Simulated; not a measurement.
## Relaxing an invented Li₄BrF₃ structure

Computed with an electronic-structure code, DFT PBE, scalar-relativistic, plane waves, PAW. Cutoff 420 eV, Gaussian smearing, Γ-centred meshes. Cell and atoms relax first on a coarse mesh, the cell is then made exact in the group found at 0.06 to 0.08 Å, and last on a converged mesh; the steps can't lower the symmetry of their start. No spin polarisation.

This trial cell of Li₄BrF₃ was written down by chemical analogy (Pmn2_1, No. 31). Its size is a guess.

```
CELL_PARAMETERS angstrom
6.72000 0.00000 0.00000
0.00000 5.83000 0.00000
0.00000 0.00000 5.57000
ATOMIC_POSITIONS crystal
Li 0.24200 0.66800 0.87000
Li 0.75800 0.66800 0.87000
Li 0.00000 0.14450 0.88700
Li 0.00000 0.82500 0.36000
Li 0.25800 0.33200 0.37000
Li 0.74200 0.33200 0.37000
Li 0.50000 0.85550 0.38700
Li 0.50000 0.17500 0.86000
Br 0.00000 0.82800 0.00000
Br 0.50000 0.17200 0.50000
F 0.25250 0.67400 0.51300
F 0.74750 0.67400 0.51300
F 0.00000 0.15050 0.50200
F 0.24750 0.32600 0.01300
F 0.75250 0.32600 0.01300
F 0.50000 0.84950 0.00200
```

Formation energies are uncorrected and refer to the elements' standard structures at the same level (F₂ as a molecule). The references include crystalline Br.

Task: Which structure results?

Result: The symmetry stays Pmn2_1 (No. 31). The volume per atom shrinks by 2.3 %, from 13.6 to 13.3 Å³. The shortest distance goes from 1.95 Å (Li–Br) to 1.87 Å (Li–F). The end is written in a standard setting, so origin, axes and order of atoms can differ from the start's. Conventional cell: a = 6.788 Å, b = 5.871 Å, c = 5.349 Å. Li on a site of symmetry 1 has 3 F at 1.87–1.89 Å and 1 Br at 2.49 Å; Li on a site of symmetry m is surrounded by 3 F at 1.90–1.95 Å and 1 Br at 2.51 Å; around Li on a second site of symmetry m lie 3 F at 2.07–2.09 Å and 2 Br at 2.60–2.75 Å; around Br lie 4 Li at 2.49–2.60 Å and 1 Li at 2.75 Å; around F on a site of symmetry 1 lie 3 Li at 1.88–1.95 Å and 1 Li at 2.09 Å; 1 more site not described.

Space group Pmn2_1 (No. 31). a = 6.788 Å, b = 5.871 Å, c = 5.349 Å, α = 90.00°, β = 90.00°, γ = 90.00°
| atom | site | symmetry | x | y | z |
| --- | --- | --- | --- | --- | --- |
| Li | 4b | 1 | 0.2924 | 0.6325 | 0.8465 |
| Li | 2a | m.. | 0.0000 | 0.2544 | 0.8500 |
| Li | 2a | m.. | 0.0000 | 0.8589 | 0.4815 |
| Br | 2a | m.. | 0.0000 | 0.8488 | 0.9959 |
| F | 4b | 1 | 0.2507 | 0.6526 | 0.4979 |
| F | 2a | m.. | 0.0000 | 0.2109 | 0.4989 |

Task: How does it come out in energy, and is it a metal?

Result:

- Energy over the elements: −2.560 eV/atom
- Gap on the 4×4×4 mesh of the 16-atom cell: 5.78 eV

A negative formation energy is needed for stability but isn't enough: competing phases decide.

The last run used Gaussian smearing of 0.02 eV. Kohn–Sham gaps at this level usually fall short of measured ones. The reference form of Br is held partly by dispersion forces, which this level lacks. A later test with randomly moved atoms came back to the same energy, though modes that don't fit the test's cell weren't probed.

Timing: of two of the runs behind this (PBE cell relaxation; inputs of 16 atoms), the shorter took 18 s of wall time and the longer 70 s, on one thread of Intel Xeon 6975P-C (Granite Rapids). Launch command: `dft run input.yaml --threads 1 --pin off --max-ram 2560MiB --backend cpu --events-out ev --progress --plain --runs-dir out`. The hosts were shared, and the program was a development build.
